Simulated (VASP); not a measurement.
A run of VASP 6.6.1:

Contents of INCAR:

```
PREC = Accurate
ENCUT = 600
EDIFF = 1E-6
ISMEAR = 0
SIGMA = 0.02
LREAL = F
LASPH = T
NELM = 100
ALGO = Fast
ISIF = 3
LWAVE = F
LCHARG = F
GGA = PE
IBRION = 2
NSW = 100
EDIFFG = -0.01
```

Contents of KPOINTS:

```
Automatic mesh
0
Gamma
  9 9 4
```

Contents of POSCAR:

```
NaH2
1.0
    4.2875009312      0.0000000000      0.0000000000
   -2.1437504656      3.7130847252      0.0000000000
    0.0000000000      0.0000000000      6.9499716516
Na H
2 4
Direct
    0.6666666667      0.3333333333      0.2806899492
    0.6666666667      0.3333333333      0.7193100508
    0.0000000000      0.0000000000      0.9467775119
    0.6666666667      0.3333333333      0.0000000000
    0.0000000000      0.0000000000      0.0532224881
    0.0000000000      0.0000000000      0.5000000000
```

Potentials or basis: VASP PAW PBE potentials, release 64 (Na_pv, H).

Launch:

```sh
$ cat potpaw_PBE.64/Na_pv/POTCAR potpaw_PBE.64/H/POTCAR > POTCAR
$ mpirun -np 1 vasp_std > vasp.out
```

Hardware: 1 thread of Intel(R) Xeon(R) 6975P-C (Granite Rapids), with other jobs on the host.

Q: Estimate the wall time of this run.

A: Wall time 54 s on 1 thread of Intel(R) Xeon(R) 6975P-C (Granite Rapids), on a shared host, peak memory 0.28 GiB. Counts: scf iterations 31, k points 36, ion steps 5.
